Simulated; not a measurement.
In NdN (rock salt type) the Nd atom of the primitive cell, with all its periodic images, is moved by 0.02 Å along x.

```yaml
crystal:
  lattice:
    - [0.00000, 2.56600, 2.56600]
    - [2.56600, 0.00000, 2.56600]
    - [2.56600, 2.56600, 0.00000]
  atoms:
    - { symbol: Nd, position: [0.99610, 0.00390, 0.00390] }
    - { symbol: N, position: [0.50000, 0.50000, 0.50000] }
```
Lattice in Å, positions in fractions of it.

The calculation used an electronic-structure code, PBE, plane waves, PAW datasets (generated hard set).

Cutoff 700 eV; k-mesh 8×8×8 Γ-centred; Fermi–Dirac smearing of 0.1 eV; no spin polarisation; no spin–orbit coupling.

(1) What force results, and what does it mean for the zone-centre vibration?

Results:

(1) The force on it along the displacement is -0.0253 eV/Å, a force constant of 1.27 eV/Å². The cell stands under a pressure of -11.2 GPa, which shifts the constant from its value at the relaxed volume. With the reduced mass of 12.77 u the zone-centre optical mode lies at 164 cm⁻¹ (4.92 THz) in this finite-step estimate.

```json
{"atom": "Nd1", "Fx (eV/Å)": "-0.0253", "Fy (eV/Å)": "0.0000", "Fz (eV/Å)": "0.0000"}
{"atom": "N2", "Fx (eV/Å)": "0.0253", "Fy (eV/Å)": "0.0000", "Fz (eV/Å)": "0.0000"}
```

The k-mesh is modest, so these values aren't fully converged in k. The open f shell is treated without spin here, so this is a model state and not the ground state.
